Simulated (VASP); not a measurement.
# Mg$_{2}$Sn (antifluorite), PBE relaxation of cell and atoms: the unnamed code's output and VASP's

Start cell

```
CELL_PARAMETERS angstrom
0.00000 3.29224 3.29224
3.29224 0.00000 3.29224
3.29224 3.29224 0.00000
ATOMIC_POSITIONS crystal
Sn 0.00000 0.00000 0.00000
Mg 0.25000 0.25000 0.25000
Mg 0.75000 0.75000 0.75000
```

The unnamed code printed

```
basis re-selected at this cell: Δ(F+E_penalty+E_count) = -4.601e-4 eV, ΔP = -0.001 GPa vs the last step (what re-selecting the basis moved, of the pressure what is left beyond the Pulay correction that the steps carried, after the strain that the cell walked since its last selection, with what the two solves' SCF thresholds leave and, on support functions, any second-order correction that the steps lacked; it is no measure of the basis error at this ecutwfc). The dense FFT grid was sized anew with the basis: this SCF ran on 36×36×36 points, the steps before it on 32×32×32, so part of this shift can come from that change (see relax.cell in the input reference). This SCF's stress stands 4.22e-3 GPa from its target on what of the cell is left free (relax.cell.stress_tol is 5.00e-2 GPa) and its largest allowed force component is 6.48e-17 eV/Å (relax.f_tol is 5.00e-3 eV/Å): within both
SCF converged after 5 iterations
Free energy (F): -9872.365460 eV
Harris-Foulkes:  -9872.365460 eV  (|F-HF|=4.18e-11)
Internal energy: -9872.365407 eV  (E = F + TS)
E sigma→0 (E₀):  -9872.365433 eV
Entropy (-TS):   -0.000053 eV (-0.018 meV/atom)
Fermi energy:    6.716186 eV
--- Per-component energies (eV) ---
  E_band       = -834.595288
  E_kinetic    = 338.473260
  E_local      = -4421.210136  (includes V_loc(G=0)·N_el)
  E_nonlocal   = 159.057263
  E_hartree    = 1837.576598
  E_xc         = -439.406722
  E_vxc        = -169.710033  (∫ρ·V_xc dr)
  E_paw        = -4723.887529  (= ΣΔE_a)
  E_vpaw       = -416.358810  (= ΣTr[D̂ρ^β])
  E_aug_tail   = -0.000003  (compensation charges beyond the density's cutoff)
  E_ewald      = -2622.968138
  E_smearing   = -0.000053  (= −TS)
  E_closure    = -0.000000  (closes the sum)
  Σ components = -9872.365460   (vs F -9872.365460, Δ=0.00e0)
--- Forces (eV/Å), atoms counted from 1 ---
  atom   1  Sn    -0.00000000     0.00000000    -0.00000000
  atom   2  Mg     0.00000000    -0.00000000    -0.00000000
  atom   3  Mg     0.00000000     0.00000000    -0.00000000
  max |Σ_I F_I| component: 1.11e-16 eV/Å
--- Stress (GPa, compression-positive) ---
        0.004219      -0.000000      -0.000000
       -0.000000       0.004219      -0.000000
       -0.000000       0.000000       0.004219
  P = ⅓ Tr σ = 0.0042 GPa (0.042 kbar)
--- Relaxed structure (4 steps of the walk, 4 accepted, 1 SCFs on fresh bases) ---
  F+E_penalty+E_count = -9872.36545970 eV   max|allowed force component| = 6.476e-17 eV/Å   (the final SCF, on the basis selected at the relaxed cell)
  cell:  # Å, volume = 79.1162 Å³
    - [-3.0572232197373547e-34, 3.407311663343979, 3.407311663343979]
    - [3.407311663343979, -6.496599341941877e-34, 3.407311663343979]
    - [3.407311663343979, 3.407311663343979, -6.623983642764269e-34]
  atoms:
    - { symbol: Sn, position: [-2.096219406700627e-34, 5.128831397208409e-35, 3.59830685946721e-34] }
    - { symbol: Mg, position: [0.25, 0.25, 0.25] }
    - { symbol: Mg, position: [0.75, 0.75, 0.75] }
```

Datasets and cutoffs are each program's own. VASP's cell holds 18 valence electrons and the unnamed code's 34.

Question: What does VASP give for the same cell and level of theory?

Answer: relaxed cell vector lengths 4.813, 4.813, 4.813 Å; relaxed cell volume 78.86 Å³.

From OUTCAR

```
k-points           NKPTS =     16   k-points in BZ     NKDIM =     16   number of bands    NBANDS=     16

   NELECT =      18.0000    total number of electrons

   dimension x,y,z NGX =    40 NGY =   40 NGZ =   40
   dimension x,y,z NGXF=    80 NGYF=   80 NGZF=   80

  energy-cutoff  :      600.00
  volume of cell :       78.86
      direct lattice vectors                 reciprocal lattice vectors
     0.000000000  3.403620381  3.403620381    -0.146902399  0.146902399  0.146902399
     3.403620381  0.000000000  3.403620381     0.146902399 -0.146902399  0.146902399
     3.403620381  3.403620381  0.000000000     0.146902399  0.146902399 -0.146902399

 k-points in reciprocal lattice and weights: KPOINTS created by Atomic Simulation Env
   0.00000000  0.00000000  0.00000000       0.005
   0.16666667  0.00000000  0.00000000       0.037
   0.33333333  0.00000000  0.00000000       0.037
   0.50000000  0.00000000  0.00000000       0.019
   0.16666667  0.16666667  0.00000000       0.028
   0.33333333  0.16666667  0.00000000       0.111
   0.50000000  0.16666667  0.00000000       0.111
  -0.33333333  0.16666667  0.00000000       0.111
   ...

 E-fermi :   4.0459

 k-point     1 :       0.0000    0.0000    0.0000
  band No.  band energies     occupation
      1     -16.8171      2.00000
      2     -16.8171      2.00000
      3     -16.8171      2.00000
      4     -16.7808      2.00000
      5     -16.7808      2.00000
      6      -4.8735      2.00000
      7       4.1437      0.01492
      8       4.1437      0.01492
      9       4.1437      0.01492
     10       5.4454      0.00000
     11       6.2538      0.00000
     12       6.2538      0.00000
     13       6.2538      0.00000
     14       8.0267      0.00000
     15       9.5569      0.00000
     16       9.5569      0.00000

 k-point     2 :       0.1667    0.0000    0.0000
  band No.  band energies     occupation
      1     -16.8170      2.00000
      2     -16.8163      2.00000
      3     -16.8163      2.00000
      4     -16.7806      2.00000
      5     -16.7806      2.00000
      6      -4.6555      2.00000
      7       2.3013      2.00000
      8       3.8466      1.99991
      9       3.8466      1.99991
     10       5.4282      0.00000
     11       6.6764      0.00000
     12       6.6764      0.00000
     13       7.4601      0.00000
     14       8.5144      0.00000
     15       8.5144      0.00000
     16       8.9859      0.00000

 k-point     3 :       0.3333    0.0000    0.0000
  band No.  band energies     occupation
      1     -16.8166      2.00000
      2     -16.8148      2.00000
      3     -16.8148      2.00000
      4     -16.7804      2.00000
      5     -16.7804      2.00000
      6      -4.0810      2.00000
      7       0.3182      2.00000
      8       3.4634      2.00000
      9       3.4634      2.00000
     10       4.9036      0.00000
     11       6.5704      0.00000
     12       6.5704      0.00000
     13       8.3519      0.00000
     14       9.3025      0.00000
     15       9.3025      0.00000
     16       9.5977      0.00000

 k-point     4 :       0.5000    0.0000    0.0000
  band No.  band energies     occupation
      1     -16.8165      2.00000
      2     -16.8141      2.00000
      3     -16.8141      2.00000
      4     -16.7802      2.00000
      5     -16.7802      2.00000
      6      -3.6437      2.00000
      7      -0.6070      2.00000
      8       3.3213      2.00000
      9       3.3213      2.00000
     10       4.7243      0.00000
     11       6.3388      0.00000
     12       6.3388      0.00000
     13       8.0485      0.00000
     14      10.9551      0.00000
     15      10.9551      0.00000
     16      11.4964      0.00000

 k-point     5 :       0.1667    0.1667    0.0000
  band No.  band energies     occupation
      1     -16.8179      2.00000
      2     -16.8156      2.00000
      3     -16.8156      2.00000
      4     -16.7812      2.00000
      5     -16.7800      2.00000
      6      -4.5818      2.00000
      7       2.5073      2.00000
      8       3.2898      2.00000
      9       3.2898      2.00000
     10       5.2490      0.00000
     11       6.5398      0.00000
     12       7.5438      0.00000
     13       7.5438      0.00000
     14       7.8723      0.00000
     15       9.6189      0.00000
     16       9.8582      0.00000

 k-point     6 :       0.3333    0.1667    0.0000
  band No.  band energies     occupation
      1     -16.8178      2.00000
      2     -16.8143      2.00000
      3     -16.8140      2.00000
      4     -16.7813      2.00000
      5     -16.7795      2.00000
      6      -4.1168      2.00000
      7       0.9428      2.00000
      8       2.6197      2.00000
      9       2.8885      2.00000
     10       5.2734      0.00000
     11       6.4960      0.00000
     12       7.1374      0.00000
     13       7.8298      0.00000
     14       9.9158      0.00000
     15      10.1221      0.00000
     16      10.1644      0.00000

 ...

  Total       -0.0057138     -0.0057138     -0.0057138      0.0000000      0.0000000     -0.0000000
  in kB       -0.1160867     -0.1160867     -0.1160867      0.0000000      0.0000000     -0.0000000
  external PRESSURE =      -0.1160867 kB  Pullay stress =       0.0000000 kB

 POSITION                                       TOTAL-FORCE (eV/Angst)
 -----------------------------------------------------------------------------------
      0.00000      0.00000      0.00000         0.000000      0.000000      0.000000
      1.70181      1.70181      1.70181        -0.000000      0.000000     -0.000000
      5.10543      5.10543      5.10543         0.000000     -0.000000      0.000000
 -----------------------------------------------------------------------------------
    total drift:                               -0.000000      0.000000     -0.000000

  FREE ENERGIE OF THE ION-ELECTRON SYSTEM (eV)
  ---------------------------------------------------
  free  energy   TOTEN  =        -7.4072073908 eV

  energy  without entropy=       -7.4071574580  energy(sigma->0) =       -7.40718242
```

Cost: the PBE relaxation behind this (3 atoms in its input) took 33 s (wall time) on one MPI rank of Intel Xeon Platinum 8488C. Launch command: `mpirun -np 1 vasp_std`. The host was shared with other jobs, which can slow a run.
